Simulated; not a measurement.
An ordered 4-atom cell of BiB₂Sb on the zincblende lattice (R3m) at its r2SCAN geometry, run in a plane-wave code at 2 levels of theory. The calculation is spin-unpolarised, and the structure need not be a phase that has been made.

The r2SCAN input:
```yaml
crystal:
  lattice:
    - [1.896654346, 1.0950338972, 6.2017959545]
    - [-1.896654346, 1.0950338972, 6.2017959545]
    - [0.0, -2.1900677945, 6.2017959545]
  atoms:
    - { symbol: Sb, position: [0.0003353192, 0.0003353192, 0.0003353192] }
    - { symbol: Bi, position: [0.4997085127, 0.4997085127, 0.4997085127] }
    - { symbol: B, position: [0.6281073362, 0.6281073362, 0.6281073362] }
    - { symbol: B, position: [0.1218488318, 0.1218488318, 0.1218488318] }
kpoints:
  mp_grid: { grid: [8, 8, 8] }
  band_path:
    path:
      - [0.0, 0.0, 0.0]
      - [-0.5, -0.5, -0.5]
      - [-0.5, -0.1874506565, -0.8125493435]
      - [-0.1874506565, 0.1874506565, -0.5]
      - [0.0, 0.0, -0.5]
      - [0.0, 0.3437253282, -0.3437253282]
      - [-0.3437253282, 0.0, -0.6562746718]
      - [-0.5, 0.0, -0.5]
      - [0.0, 0.5, 0.5]
    npoints: 1
hamiltonian:
  xc: r2scan
scf:
  occupations: { method: fixed }
  n_extra_bands: 5
output:
  forces: true
  stress: true
  eigenvalues: true
  write_density: true
  write_potential: true
  elf: true
  volumetric_format: npy
```

Main results, then, where recorded, the levels near the gap in eV from the Fermi energy (columns number the bands from 0), one row a point of the path (Γ, T, H₂, H₀, L, S₀, S₂, F, F):
```
Crystal: 4 atoms, lattice volume = 77.283 Å³
Symmetry: 6 space group operations
Space group: R3m (ITA 160)
```
```
Basis set: ecut = 500 eV, 1919 PW (Γ), FFT grids on a1−a2, a2, −a2+a3
k-points: 65 of 512 (time reversal used)
SCF 1 converged in 7 iterations: F = -19221.103958 eV  dr2 = 2.46e-8
Free energy (F): -19221.103958 eV
Fermi energy:    10.595730 eV
--- Forces (eV/Å), atoms counted from 1 ---
  atom   1  Sb      0.00000      0.00000    -0.00009
  atom   2  Bi      0.00000      0.00000    -0.00022
  atom   3  B       0.00000      0.00000      0.00024
  atom   4  B       0.00000      0.00000      0.00006
--- Stress (GPa, compression-positive) ---
       -0.002262       0.000000       0.000000
        0.000000      -0.002262       0.000000
        0.000000       0.000000      -0.002337
  P = ⅓ Tr σ = -0.0023 GPa (-0.023 kbar)
```
```tsv
band_13	band_14	band_15	band_16	band_17	band_18	band_19	band_20
-1.860	-1.860	-0.105	0.000	0.000	1.007	1.683	2.913
-4.546	-1.447	-1.447	-0.830	-0.830	1.490	1.610	3.855
-7.793	-5.311	-4.931	-3.248	-2.971	1.850	2.430	4.792
-7.793	-5.311	-4.931	-3.248	-2.971	1.850	2.430	4.792
-7.423	-4.552	-4.293	-3.245	-2.734	1.565	2.103	4.081
-7.765	-5.517	-4.821	-3.401	-2.942	1.706	3.320	4.020
-7.765	-5.517	-4.821	-3.401	-2.942	1.706	3.320	4.020
-8.257	-3.859	-3.841	-1.781	-1.755	0.700	1.033	1.574
-8.257	-3.859	-3.841	-1.781	-1.755	0.700	1.033	1.574
```

With r2SCAN the valence top lies at Γ and the conduction bottom at F, 0.70 eV higher; the smallest vertical gap, at Γ, is 1.01 eV.

Question: In the first input these blocks are replaced (the band path and keys that only write files left aside):
```yaml
kpoints:
  mp_grid: { grid: [6, 6, 6] }
hamiltonian:
  xc: pbe0
```
What comes out?

Answer:
```
Basis set: ecut = 420 eV, 1503 PW (Γ), FFT grids on a1−a3, a2−a3, a3
k-points: 32 of 216 (time reversal used)
SCF 1 stopped early in 5 iterations: F = -19190.476368 eV  dr2 = 2.34e-6
SCF 2 stopped early in 7 iterations: F = -19195.054002 eV  dr2 = 4.69e-6
hybrid outer 1: dexx = +1.521e-2 eV, tail = 5.02e-5 eV
SCF 3 converged in 5 iterations: F = -19195.054027 eV  dr2 = 6.64e-10
hybrid outer 2: dexx = +1.520e-6 eV, tail = 1.53e-8 eV, Δε = 1.89e-3 eV, ΔF = 3.25e-3 eV/Å
Free energy (F): -19195.054027 eV
Fermi energy:    10.037652 eV
--- Forces (eV/Å), atoms counted from 1 ---
  atom   1  Sb      0.00000      0.00000    -0.00473
  atom   2  Bi      0.00000      0.00000    -0.01077
  atom   3  B       0.00000      0.00000    -0.05157
  atom   4  B       0.00000      0.00000      0.06710
--- Stress (GPa, compression-positive) ---
       -1.723596       0.000000       0.000000
        0.000000      -1.723596       0.000000
        0.000000       0.000000      -1.857602
  P = ⅓ Tr σ = -1.7683 GPa (-17.683 kbar)
```
```tsv
band_13	band_14	band_15	band_16	band_17	band_18	band_19	band_20
-1.963	-1.963	-0.082	0.000	0.000	2.104	2.882	4.073
-4.819	-1.528	-1.528	-0.853	-0.853	2.615	2.724	5.067
-8.297	-5.649	-5.262	-3.437	-3.116	2.913	3.469	6.026
-8.297	-5.649	-5.262	-3.437	-3.116	2.913	3.469	6.026
-7.902	-4.840	-4.545	-3.428	-2.882	2.619	3.128	5.313
-8.266	-5.882	-5.133	-3.599	-3.091	2.744	4.454	5.143
-8.266	-5.882	-5.133	-3.599	-3.091	2.744	4.454	5.143
-8.810	-4.079	-4.054	-1.856	-1.844	1.715	2.044	2.615
-8.810	-4.079	-4.054	-1.856	-1.844	1.715	2.044	2.615
```
The PBE0 gap is indirect, 1.71 eV (Γ to F), below the direct gap of 2.10 eV at Γ. With the atoms held, the mean pressure is -1.8 GPa (compression positive). (The program warns that its thresholds are loose for a hybrid's stress.)

The hybrids run on coarser meshes, which limits their stresses and small splittings of levels.

Totals of different functionals can't be compared.

Spin-orbit coupling is left out; in compounds of Pb, Bi, Tl or Hg it can lower a gap by up to about 1 eV, split its edges or invert the bands.

Wall times with 4 atoms in the input: PBE band structure, 6.3 s; r2SCAN single point, 10 s; PBE relaxation, 24 s; r2SCAN relaxation, 43 s; PBE0 single point, 4.9 min. They ran on 2 threads of Intel Xeon 6975P-C (Granite Rapids). Launch command: `dft run input.yaml --threads 2 --pin off --max-ram 2211MiB --backend cpu --events-out ev --progress --plain --runs-dir out`. Each time covers all that its run computed. The hosts were shared with other jobs. The program was a development build.
